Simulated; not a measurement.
# Ti5N2O3: the cost of one run

Computed with an electronic-structure code (DFT PBE, scalar-relativistic, plane waves, PAW, unless a step names another level, unless a step's input says otherwise).

1 further run of the same task is left out (set aside as unsound or not needed). Runs told in other sessions of the task aren't counted.

## 1. Starting point

It takes space group C2/m (No. 12, monoclinic). The conventional cell has a = 9.432 Å, b = 4.121 Å, c = 5.973 Å, α = 90.00°, β = 109.20°, γ = 90.00°. Ti (site symmetry m) is surrounded by 4 O at 1.94 to 2.16 Å and 1 N at 2.06 Å. Ti (site symmetry m) is surrounded by 3 N at 2.04 to 2.06 Å and 2 O at 2.12 to 2.13 Å. Ti (site symmetry 2/m) is surrounded by 2 N at 2.08 Å and 2 O at 2.12 Å. Around N (site symmetry m) lie 5 Ti at 2.04 to 2.08 Å. O (site symmetry 2/m) has 4 Ti at 1.94 to 2.13 Å in its first shell of neighbours. Around O (site symmetry m) lie 5 Ti at 2.07 to 2.16 Å.

Structure file:

```cif
data_structure
_symmetry_space_group_name_H-M 'P 1'
_symmetry_Int_Tables_number 1
_cell_length_a 5.1466
_cell_length_b 5.1466
_cell_length_c 5.9735
_cell_angle_alpha 107.541
_cell_angle_beta 107.541
_cell_angle_gamma 47.196
_cell_volume 109.63
loop_
_atom_site_label
_atom_site_type_symbol
_atom_site_fract_x
_atom_site_fract_y
_atom_site_fract_z
_atom_site_occupancy
Ti1 Ti 0.65394 0.65394 0.81061 1
Ti2 Ti 0.34606 0.34606 0.18939 1
Ti3 Ti 0.67292 0.67292 0.34462 1
Ti4 Ti 0.32708 0.32708 0.65538 1
Ti5 Ti 0.00000 0.00000 0.00000 1
N1 N 0.82868 0.82868 0.67491 1
N2 N 0.17132 0.17132 0.32509 1
O1 O 0.50000 0.50000 0.50000 1
O2 O 0.82682 0.82682 0.15294 1
O3 O 0.17318 0.17318 0.84706 1
```

It is the end of an earlier relaxation with the same method, from a generated guess; it is a trial structure. At a tolerance of 0.05 Å it has space group C2/m (No. 12); it has 10.96 Å³/atom, an uncorrected energy of -2.13 eV/atom over the elements and, on its mesh, gap none (metal).

## 2. Strained cells: the elastic tensor

input.yaml

```yaml
crystal:
  lattice:
    - [4.7089323911, -2.0658382616, -0.00037409]
    - [4.7089323911, 2.0658382616, -0.00037409]
    - [-1.9603385294, 0.0, 5.6402936318]
  atoms:
    - { symbol: Ti, position: [0.6544475061, 0.6544475061, 0.8115878734] }
    - { symbol: Ti, position: [0.3455524939, 0.3455524939, 0.1884121266] }
    - { symbol: Ti, position: [0.6733642867, 0.6733642867, 0.3444778217] }
    - { symbol: Ti, position: [0.3266357133, 0.3266357133, 0.6555221783] }
    - { symbol: Ti, position: [0.0, 0.0, 0.0] }
    - { symbol: "N", position: [0.8285834973, 0.8285834973, 0.6746658151] }
    - { symbol: "N", position: [0.1714165027, 0.1714165027, 0.3253341849] }
    - { symbol: O, position: [0.5, 0.5, 0.5] }
    - { symbol: O, position: [0.827506284, 0.827506284, 0.1533471833] }
    - { symbol: O, position: [0.172493716, 0.172493716, 0.8466528167] }
basis:
  ecutwfc: 420
kpoints:
  mp_grid: { grid: [10, 10, 8] }
hamiltonian:
  xc: pbe
scf:
  occupations: { method: fermi_dirac, width: 0.15 }
output:
  forces: true
  stress: true
  eigenvalues: true
elastic:
  mode: relaxed_ion
  amplitude: 0.005
  stencil: two_point
```

Command:

```console
$ dft run input.yaml --threads 4 --pin off --max-ram 8192MiB --backend cpu --events-out ev --progress --plain --runs-dir out
```

Q: Estimate wall time and peak memory on 4 threads of Intel Xeon 6975P-C (Granite Rapids), shared host.

About 21 min, with a peak of 2.3 GiB.
